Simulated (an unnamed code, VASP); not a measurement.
**SiGe2 in two plane-wave programs**

Aim: how closely do two programs agree when they are given the same cell, functional and k mesh? The cell is generated by rule, not measured, and may not be a known phase. The cell is taken from a series of runs on this material, whose earlier steps may have relaxed, scaled, displaced or heated it; both programs get it as it stands.

Calculated with the unnamed code; plane waves, with VASP 6.6.1 beside it; r2SCAN.

The structure was built from a prototype and need not be the compound's stable phase.

## (1) The structure

Symmetry: Ibam, No. 72, orthorhombic system. The conventional cell has a = 7.478 Å, b = 10.576 Å, c = 7.478 Å, α = 90.00°, β = 90.00°, γ = 90.00°. Nearest to Si lie 4 Ge at 2.25 to 2.37 Å. Ge has 2 Si at 2.25 to 2.37 Å nearest. Nearest to Ge lie 2 Si at 2.34 Å. Farther neighbours are not listed.

As a file:

```cif
data_structure
_symmetry_space_group_name_H-M 'P 1'
_symmetry_Int_Tables_number 1
_cell_length_a 7.4784
_cell_length_b 7.4784
_cell_length_c 7.4784
_cell_angle_alpha 90.000
_cell_angle_beta 60.000
_cell_angle_gamma 60.000
_cell_volume 295.74
loop_
_atom_site_label
_atom_site_type_symbol
_atom_site_fract_x
_atom_site_fract_y
_atom_site_fract_z
_atom_site_occupancy
Si1 Si 0.00000 0.52373 0.50000 1
Si2 Si 0.00000 0.97627 0.00000 1
Si3 Si 0.50000 0.22627 0.75000 1
Si4 Si 0.50000 0.77373 0.25000 1
Ge5 Ge 0.21223 0.14891 0.89388 1
Ge6 Ge 0.28777 0.60109 0.35612 1
Ge7 Ge 0.75000 0.16779 0.87500 1
Ge8 Ge 0.75000 0.58221 0.37500 1
Ge9 Ge 0.28777 0.61114 0.85612 1
Ge10 Ge 0.21223 0.13886 0.39388 1
Ge11 Ge 0.75000 0.16779 0.37500 1
Ge12 Ge 0.75000 0.58221 0.87500 1
```

## (2) VASP: single point, r2SCAN

A single point takes one fixed geometry, so differences don't come from the geometry; what else differs is listed under the comparison.

Lines of VASP's logs that name or quote its potential files are left out.

INCAR reads:

```
SYSTEM = SiGe2
PREC = Accurate
ENCUT = 550
EDIFF = 1E-06
NELM = 120
ISMEAR = 1
SIGMA = 0.2
LREAL = .FALSE.
ALGO = Normal
METAGGA = R2SCAN
LASPH = .TRUE.
NBANDS = 79
LORBIT = 11
LWAVE = .FALSE.
LCHARG = .FALSE.
ISIF = 2
GGA_COMPAT = .FALSE.
LMIXTAU = .TRUE.
KPAR = 2
```

POSCAR reads:

```
SiGe2
1.0
    5.2880224348      5.2880224348      0.0000000000
    5.2880224348      0.0000000000      5.2880224348
    5.2880224348      0.0000000000     -5.2880224348
Si Ge
4 8
Direct
    0.0000000000      0.5237331311      0.5000000000
    0.0000000000      0.9762668689      1.0000000000
    0.5000000000      0.2262668689      0.7500000000
    0.5000000000      0.7737331311      0.2500000000
    0.2122338571      0.1489068699      0.8938830714
    0.2877661429      0.6010931301      0.3561169286
    0.7500000000      0.1677899414      0.8750000000
    0.7500000000      0.5822100586      0.3750000000
    0.2877661429      0.6111407270      0.8561169286
    0.2122338571      0.1388592730      0.3938830714
    0.7500000000      0.1677899414      0.3750000000
    0.7500000000      0.5822100586      0.8750000000
```

KPOINTS reads:

```
Automatic mesh
0
Gamma
8 8 8
0 0 0
```

Potentials, in the order of the species: Si and Ge_d (PBE family, release 64).

The run is started by

```bash
mpirun -np 2 vasp_std
```

Numbers of over 12 decimals in the logs are rounded to 6 here.

The log of the run:

```text
[banner, memory and clock lines left out]
running    2 mpi-ranks, on    1 nodes
 distrk:  each k-point on    1 cores,    2 groups
 distr:  one band on    1 cores,    1 groups

 POSCAR found type information on POSCAR SiGe
 POSCAR found :  2 types and      12 ions
|                                                                             |
|               ----> ADVICE to this user running VASP <----                  |
|                                                                             |
|     You enforced a specific xc type in the INCAR file but a different       |
|     [... a line on the potential file left out ...]
|     I HOPE YOU KNOW WHAT YOU ARE DOING!                                     |
|                                                                             |

 LDA part: xc-table for (None), standard interpolation
 POSCAR, INCAR and KPOINTS ok, starting setup
 FFT: planning ... GRIDC
 FFT: planning ... GRID_SOFT
 FFT: planning ... GRID
 WAVECAR not read
 entering main loop
       N       E                     dE             d eps       ncg     rms          rms(c)
DAV:   1     0.164767140389E+04    0.16477E+04   -0.59229E+04 19204   0.394E+03
DAV:   2     0.205993937753E+03   -0.14417E+04   -0.13788E+04 15010   0.119E+03
DAV:   3    -0.114796019090E+03   -0.32079E+03   -0.30562E+03 15769   0.267E+02
DAV:   4    -0.148040847389E+03   -0.33245E+02   -0.32043E+02 17708   0.926E+01
DAV:   5    -0.149428983431E+03   -0.13881E+01   -0.13717E+01 16925   0.205E+01    0.102E+01
DAV:   6    -0.141346358141E+03    0.80826E+01   -0.23173E+00 16694   0.124E+01    0.610E+00
DAV:   7    -0.129833015013E+03    0.11513E+02   -0.28043E+00 16319   0.806E+00    0.185E+00
DAV:   8    -0.133832665879E+03   -0.39997E+01   -0.15181E+00 16299   0.511E+00    0.800E-01
DAV:   9    -0.135403586065E+03   -0.15709E+01   -0.60231E-01 16555   0.269E+00    0.617E-01
DAV:  10    -0.135789968993E+03   -0.38638E+00   -0.21659E-01 19756   0.243E+00    0.363E-01
DAV:  11    -0.134758085230E+03    0.10319E+01   -0.67483E-01 16274   0.272E+00    0.202E-01
DAV:  12    -0.135445244663E+03   -0.68716E+00   -0.52624E-01 15506   0.220E+00    0.167E-01
DAV:  13    -0.135455578695E+03   -0.10334E-01   -0.15107E-02 17327   0.698E-01    0.124E-01
DAV:  14    -0.135459514369E+03   -0.39357E-02   -0.28074E-03 16655   0.384E-01    0.820E-02
[...]
DAV:  18    -0.135459995927E+03   -0.54946E-03   -0.28153E-04 16256   0.959E-02    0.172E-02
DAV:  19    -0.135460056490E+03   -0.60563E-04   -0.22064E-05 15204   0.535E-02    0.158E-02
DAV:  20    -0.135460368609E+03   -0.31212E-03   -0.18636E-04 15983   0.765E-02    0.967E-03
DAV:  21    -0.135460360913E+03    0.76961E-05   -0.60169E-05 16144   0.548E-02    0.645E-03
DAV:  22    -0.135460393951E+03   -0.33038E-04   -0.18904E-05 13622   0.229E-02    0.479E-03
DAV:  23    -0.135460395720E+03   -0.17698E-05   -0.19601E-06 12016   0.157E-02    0.423E-03
DAV:  24    -0.135460393657E+03    0.20638E-05   -0.15197E-06 11801   0.747E-03    0.262E-03
DAV:  25    -0.135460393990E+03   -0.33310E-06   -0.27070E-06 12359   0.913E-03
   1 F= -.13546039E+03 E0= -.13546079E+03  d E =0.117733E-02
```

OUTCAR, selected parts (step 2):

```text
ion  position               nearest neighbor table
   1  0.000  0.524  0.500-   6 2.25   8 2.34  12 2.34  10 2.37
   2  0.000  0.976  0.000-   9 2.25   7 2.34  11 2.34   5 2.37
   3  0.500  0.226  0.750-   5 2.25   7 2.34  11 2.34   9 2.37
   4  0.500  0.774  0.250-  10 2.25   8 2.34  12 2.34   6 2.37
   5  0.212  0.149  0.894-   3 2.25   2 2.37
   6  0.288  0.601  0.356-   1 2.25   4 2.37
   7  0.750  0.168  0.875-   2 2.34   3 2.34
   8  0.750  0.582  0.375-   1 2.34   4 2.34
   9  0.288  0.611  0.856-   2 2.25   3 2.37
  10  0.212  0.139  0.394-   4 2.25   1 2.37
  11  0.750  0.168  0.375-   2 2.34   3 2.34
  12  0.750  0.582  0.875-   1 2.34   4 2.34

  LATTYP: Found a face centered cubic cell.
 ALAT       =    10.5760448696

 Subroutine GETGRP returns: Found  8 space group operations
 (whereof  2 operations were pure point group operations)

The static configuration has the point symmetry C_1h.
 The point group associated with its full space group is D_2h.

 Found     95 irreducible k-points:

   k-points           NKPTS =     95   k-points in BZ     NKDIM =     95   number of bands    NBANDS=     79

   dimension x,y,z NGX =    60 NGY =   60 NGZ =   60
   dimension x,y,z NGXF=   120 NGYF=  120 NGZF=  120

   ENCUT  =  550.0 eV  40.42 Ry    6.36 a.u.  14.30 14.30 14.30*2*pi/ulx,y,z

   NELECT =     128.0000    total number of electrons

 k-points in reciprocal lattice and weights: Automatic mesh
   0.00000000  0.00000000  0.00000000       0.002
   0.12500000  0.00000000  0.00000000       0.004
   0.12500000  0.12500000  0.12500000       0.008
   0.25000000  0.00000000  0.00000000       0.004
   0.25000000  0.25000000  0.25000000       0.008
   0.37500000  0.00000000  0.00000000       0.004
   0.37500000  0.37500000  0.37500000       0.008
   0.50000000  0.00000000  0.00000000       0.002
   0.50000000  0.50000000  0.50000000       0.004
[...]
-0.25000000  0.25000000  0.25000000       0.008
   0.25000000  0.50000000  0.50000000       0.004

 average (electrostatic) potential at core
       1 -89.0278       2 -89.0278       3 -89.0278       4 -89.0278       5 -80.3545
       6 -80.3545       7 -80.3487       8 -80.3487       9 -80.3545      10 -80.3545
      11 -80.3487      12 -80.3487

 E-fermi :   4.1620

 k-point     1 :       0.0000    0.0000    0.0000
  band No.  band energies     occupation
    ...
     58       1.2049      2.00000
     59       1.9768      2.00000
     60       3.5711      2.00024
     61       3.7805      2.02132
     62       4.2115      0.59483
     63       4.2625      0.25701
     64       4.7912     -0.00008
     65       5.0077     -0.00000
     66       5.0994     -0.00000
     67       5.3956     -0.00000
    ...

 k-point     2 :       0.1250    0.0000    0.0000
  band No.  band energies     occupation
    ...
     58       1.3989      2.00000
     59       2.3041      2.00000
     60       2.7041      2.00000
     61       3.6247      2.00097
     62       4.2057      0.63978
     63       4.4060     -0.07091
     64       4.4097     -0.07086
     65       4.6614     -0.00235
     66       5.1271     -0.00000
     67       5.7800     -0.00000
    ...

 k-point     3 :       0.1250    0.1250    0.1250
  band No.  band energies     occupation
    ...
     58       1.3253      2.00000
     59       2.1432      2.00000
     60       3.1462      2.00000
     61       3.4073      2.00000
     62       4.0680      1.70636
     63       4.3716     -0.05883
     64       4.5993     -0.00836
     65       4.6808     -0.00150
     66       5.2117     -0.00000
     67       5.3430     -0.00000
    ...

  Total       -3.5526106     -0.8505732     -3.5526106      0.0000000      0.0000000      0.3069587
  in kB      -19.2463479     -4.6079992    -19.2463479      0.0000000      0.0000000      1.6629555
  external PRESSURE =     -14.3668984 kB  Pullay stress =       0.0000000 kB

  energy-cutoff  :      550.00
  volume of cell :      295.74
      direct lattice vectors                 reciprocal lattice vectors
     5.288022435  5.288022435  0.000000000     0.000000000  0.189106611  0.000000000
     5.288022435  0.000000000  5.288022435     0.094553305 -0.094553305  0.094553305
     5.288022435  0.000000000 -5.288022435     0.094553305 -0.094553305 -0.094553305

 POSITION                                       TOTAL-FORCE (eV/Angst)
 -----------------------------------------------------------------------------------
      5.41352      0.00000      0.12550        -0.011022     -0.314996     -0.011022
      5.16252      0.00000      5.16252         0.011022     -0.314996      0.011022
      7.80653      2.64401     -2.76951         0.011022      0.314996      0.011022
      8.05753      2.64401      2.76951        -0.011022      0.314996     -0.011022
      6.63659      1.12230     -3.93945        -0.007976     -1.438141     -0.007976
      6.58346      1.52171      1.29544         0.007976      1.438141      0.007976
      9.48031      3.96602     -3.73974         1.109028      0.000000      1.109028
      9.02777      3.96602      1.09573        -1.109028      0.000000     -1.109028
      9.28061      1.52171     -1.29544        -0.007976      1.438141     -0.007976
      3.93945      1.12230     -1.34857         0.007976     -1.438141      0.007976
      6.83630      3.96602     -1.09573         1.109028     -0.000000      1.109028
     11.67178      3.96602     -1.54828        -1.109028      0.000000     -1.109028
 -----------------------------------------------------------------------------------
    total drift:                               -0.000000      0.000000     -0.000000

  FREE ENERGIE OF THE ION-ELECTRON SYSTEM (eV)
  ---------------------------------------------------
  free  energy   TOTEN  =      -135.4603939897 eV

  energy  without entropy=     -135.4615713220  energy(sigma->0) =     -135.46078643

 total charge
# of ion       s       p       d       tot
------------------------------------------
    1        0.773   0.881   0.000   1.653
    2        0.773   0.881   0.000   1.653
    3        0.773   0.881   0.000   1.653
    4        0.773   0.881   0.000   1.653
    5        1.174   1.125   9.996  12.295
    6        1.174   1.125   9.996  12.295
    7        1.184   1.083  10.000  12.268
    8        1.184   1.083  10.000  12.268
    9        1.174   1.125   9.996  12.295
   10        1.174   1.125   9.996  12.295
   11        1.184   1.083  10.000  12.268
   12        1.184   1.083  10.000  12.268
--------------------------------------------------
tot         12.525  12.356  79.984 104.865

[... 3 further parts left out ...]
```

The run ends at a pressure of -1.44 GPa, with forces up to 1.6 eV/Å.

[end of part 1 of 2]

[Lines on the potential files, build, host, timing and source positions are cut from VASP's logs without a mark.]

[Logs are printed without paths, hosts, clocks, repeated set-up lines and the standing remarks that a program may print on its own settings, such as how far it seeks lower states.]

[Hosts, paths, dates, database ids (printed as entryN), source tags and the programs' standing remarks are cut or masked in the printed files.]

[VASP runs that did not converge can be left out without a line of their own.]
